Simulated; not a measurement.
## Two states of TiO

```yaml
crystal:
  lattice:
    - [4.56532, 2.28266, 2.28266]
    - [2.28266, 4.56532, 2.28266]
    - [2.28266, 2.28266, 4.56532]
  atoms:
    - { symbol: Ti, position: [0.00000, 0.00000, 0.00000] }
    - { symbol: Ti, position: [0.50000, 0.50000, 0.50000] }
    - { symbol: O, position: [0.25000, 0.25000, 0.25000] }
    - { symbol: O, position: [0.75000, 0.75000, 0.75000] }
```

Level: PBE, with U_eff = 2.05 eV on Ti d (all-electron-ortho-atomic projectors); 420 eV; 6×6×6 Γ-centred mesh; fermi-dirac occupations (width 0.1 eV); the program, fixed geometry.

State A: Ti1 up, Ti2 down (collinear spin). State B: Ti1 up, Ti2 up (collinear spin).

Question: Which state is lower, and how do they differ?

Answer: State A is lower by 98.1 meV an atom at zero smearing; in free energy at this smearing B lies +93.6 meV an atom from A.

```tsv
state	free energy (meV/atom)	largest moment in a small sphere (μB)	net moment (μB/cell)	gap on mesh (eV)	pressure (GPa)	largest force (eV/Å)
A	0.0	1.31	0.00	0.08 (under the smearing)	-10.1	0.00
B	93.6	1.35	3.80	metal	-6.9	0.00
```

Origin: a known structure type with other elements, at an estimated volume, so it need not be a known compound. Caveats: the k mesh is coarse if the cell is a metal; atoms or cell far from equilibrium.

Run times: of two timed runs behind this (inputs of 4 atoms), the shorter took 28 s of wall time and the longer 63 s, on one thread (processor not recorded). The program was a development build.
